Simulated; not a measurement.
**Forms of Mg4Se: one energy to predict**

All numbers below come from DFT PBE, scalar-relativistic, plane waves, PAW. Settings: cutoff 420 eV, Γ-centred meshes spaced at most about 0.3 Å⁻¹, and about 0.25 Å⁻¹ or finer for metals (2π included), Gaussian smearing. No spin polarisation.

All energies are static (0 K, no zero-point motion). Rows are sorted by volume; energies count from the lowest form computed. Coordination counts Mg atoms around Se (those within 1.25 times the shortest such distance or 1.15 times the sum of covalent radii; a plus sign parts nearer from farther groups). The table shows 6 of 12 forms computed.

```csv
row,form,source,atoms,coordination,V (Å³/atom),gap on mesh (eV),ΔE (meV/atom)
1,P-42_1c,invented,10,Se 8,23.1,0,?
2,Ccce,invented,10,Se 4+4,23.9,0,91
3,P-3m1,invented,10,Se 6,24.3,0,0
4,P-3m1,invented,5,Se 6,24.3,0,33
5,R-3m,invented,5,Se 6,24.5,0,30
6,Im-3m,invented,5,Se 8,26.4,0,327
```

The cell of row 1:

```
Mg Se
1.0
     6.01126    0.00000    0.00000
     0.00000    6.01126    0.00000
     0.00000    0.00000    6.40461
Mg Se
8 2
Direct
  0.76195 0.36095 0.84791
  0.23805 0.63905 0.84791
  0.63905 0.76195 0.15209
  0.36095 0.23805 0.15209
  0.86095 0.26195 0.34791
  0.26195 0.13905 0.65209
  0.13905 0.73805 0.34791
  0.73805 0.86095 0.65209
  0.00000 0.00000 0.00000
  0.50000 0.50000 0.50000
```

Question: Estimate the missing energy, and say where the row ranks.

Answer: 107 meV/atom, which puts it above row 2 and below row 6. Counting Mg atoms around Se, row 1 has Se 8 and the lowest form (row 3) has Se 6.

An observed structure of this formula, if there is one, may be missing.

The k mesh leaves some 4 meV/atom of noise in the energy of each metallic cell. Cells relaxed within their symmetry can be saddle points. Some candidate types were left out of the draw beforehand, so a known form may be missing.
